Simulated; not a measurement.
**Run, SbMo**

Input file of the program:

```yaml
crystal:
  lattice:
    - [-0.015915, 2.761718, 2.702636]
    - [2.872196, -0.066006, 2.752727]
    - [2.854364, 2.793977, -0.048174]
  atoms:
    - { symbol: Mo, position: [0.492895, 0.5221, 0.505843], spin: 2, spin_axis: [0.71457, 0.69946, -0.01206] }
    - { symbol: Sb, position: [0.967529, 0.075988, 0.004842] }
kpoints:
  mp_grid: { grid: [6, 6, 6], shift: [0.5, 0.0, 0.5] }
magnetization:
  noncollinear: true
  spin_orbit: true
scf:
  occupations: { method: fermi_dirac, width: 0.0543 }
  lower_state_search: "off"
  max_iter: 200
hamiltonian:
  pseudopotentials: { kind: paw_fr }
  xc: pbe
basis:
  ecutwfc: 420
  fft_grid_basis: typed
output:
  forces: true
  stress: true
  eigenvalues: true
  bader: true
  populations: true
  elf: true
  write_potential: true
  volumetric_format: npy
  dos:
    e_range: [-12, 8]
    de: 0.05
    projected: { site_lists: { Mo: [Mo], Sb: [Sb] } }
    method: { smearing: { sigma: 0.1, scheme: gaussian } }
checkpoint:
  read: saved_state
```

Run as

```sh
dft run input.yaml --threads 2 --pin off --max-ram 5120MiB --backend cpu --events-out ev --progress --plain --runs-dir out
```

The saved state is an earlier solution for the same cell, perhaps on another mesh. Magnetic state (reached from a saved solution, and it need not be the lowest): Mo1 along (0.34, 0.62, -0.71).

Output (shortened):

```
SCF iter   1: F=—  Δρ=1.95e-3  dr2=2.86e-4  dr2_m=8.92e-4  |M|=1.46e0 ∫|m|=1.64e0 μB mc-row=0.0e0
SCF iter   2: F=—  Δρ=1.19e-3  dr2=1.19e-4  dr2_m=1.47e-5  |M|=1.46e0 ∫|m|=1.63e0 μB mc-row=0.0e0
SCF iter   3: F=—  Δρ=3.78e-4  dr2=2.41e-5  dr2_m=6.90e-6  |M|=1.46e0 ∫|m|=1.63e0 μB mc-row=0.0e0
SCF iter   4: F=—  Δρ=1.83e-4  dr2=4.78e-6  dr2_m=3.59e-6  |M|=1.46e0 ∫|m|=1.63e0 μB mc-row=0.0e0
SCF iter   5: F=—  Δρ=8.65e-5  dr2=1.12e-6  dr2_m=1.77e-6  |M|=1.46e0 ∫|m|=1.63e0 μB mc-row=0.0e0
SCF iter   6: F=—  Δρ=6.13e-5  dr2=1.38e-7  dr2_m=9.22e-7  |M|=1.46e0 ∫|m|=1.63e0 μB mc-row=0.0e0
SCF iter   7: F=—  Δρ=4.46e-5  dr2=1.34e-8  dr2_m=4.94e-7  |M|=1.46e0 ∫|m|=1.63e0 μB mc-row=0.0e0
SCF iter   8: F=—  Δρ=3.27e-5  dr2=2.63e-9  dr2_m=2.65e-7  |M|=1.46e0 ∫|m|=1.63e0 μB mc-row=0.0e0
SCF iter   9: F=—  Δρ=2.43e-5  dr2=1.50e-9  dr2_m=1.47e-7  |M|=1.46e0 ∫|m|=1.63e0 μB mc-row=0.0e0
SCF iter  10: F=-11442.4175 eV  Δρ=1.83e-5  dr2=1.52e-10  dr2_m=8.42e-8  |M|=1.46e0 ∫|m|=1.63e0 μB mc-row=0.0e0
SCF iter  11: F=-11442.4175 eV  Δρ=1.42e-5  dr2=2.03e-10  dr2_m=5.17e-8  |M|=1.46e0 ∫|m|=1.63e0 μB mc-row=0.0e0
SCF iter  12: F=-11442.4175 eV  Δρ=1.13e-5  dr2=2.64e-10  dr2_m=3.36e-8  |M|=1.46e0 ∫|m|=1.63e0 μB mc-row=0.0e0
SCF iter  13: F=-11442.4175 eV  Δρ=5.19e-6  dr2=3.26e-10  dr2_m=5.90e-9  |M|=1.46e0 ∫|m|=1.63e0 μB mc-row=0.0e0
SCF iter  14: F=-11442.4175 eV  Δρ=2.09e-6  dr2=6.97e-11  dr2_m=8.73e-10  |M|=1.46e0 ∫|m|=1.63e0 μB mc-row=0.0e0
Magnetization: |M| = 1.4592 μB,  M = (+0.4927, +0.9078, -1.0307) μB
Absolute magnetization: 1.6347 μB (∫|m|, with the PAW one-centre terms)
  site 0: m = (+0.4179, +0.7697, -0.8735) μB, |m| = 1.2370 μB  (R = 1.10 Å)
  site 1: m = (-0.0184, -0.0339, +0.0384) μB, |m| = 0.0544 μB  (R = 1.10 Å)
Free energy (F): -11442.4175 eV
Harris-Foulkes:  -11442.4175 eV  (|F-HF|=9.08e-10)
Internal energy: -11442.3920 eV  (E = F + TS)
E sigma→0 (E₀):  -11442.4047 eV
Entropy (-TS):   -0.0255 eV (-12.731 meV/atom)
Fermi energy:    14.3122 eV
--- Per-component energies (eV) ---
  E_band       = -250.0063
  E_kinetic    = 649.5567
  E_local      = -2448.2474  (includes V_loc(G=0)·N_el)
  E_nonlocal   = 510.6059
  E_hartree    = 1003.1427
  E_xc         = -320.8773
  E_vxc        = -323.8758  (∫ρ·V_xc dr)
  E_paw        = -7783.9406  (= ΣΔE_a)
  E_vpaw       = -644.3313  (= ΣTr[D̂ρ^β])
  E_aug_tail   = 0.0000  (compensation charges beyond the density's cutoff)
  E_ewald      = -3052.6320
  E_smearing   = -0.0255  (= −TS)
--- Forces (eV/Å), atoms counted from 1 ---
  atom   1  Mo     0.4217    -0.3881     0.5974
  atom   2  Sb    -0.4217     0.3881    -0.5974
--- Stress (GPa, compression-positive) ---
       -3.4337       0.3204      -0.5712
        0.3204      -2.6371      -0.5107
       -0.5711      -0.5106       1.9849
  P = ⅓ Tr σ = -1.3620 GPa (-13.620 kbar)
--- Löwdin populations: 2 sites ---
  site symbol       q [e]
     0     Mo     14.0261
     1     Sb     14.8854
  spilling = 0.0031 (of n_electrons = 29.0000)
```

Origin: a cell with some sites substituted, so it need not be a known compound. Caveats: the SCF threshold is loose for a stress; the k mesh is coarse if the cell is a metal.

It took 72 s on 2 threads of Intel(R) Xeon(R) 6975P-C (Granite Rapids), with other jobs on the host, peak memory 0.96 GiB, starting from a saved density.
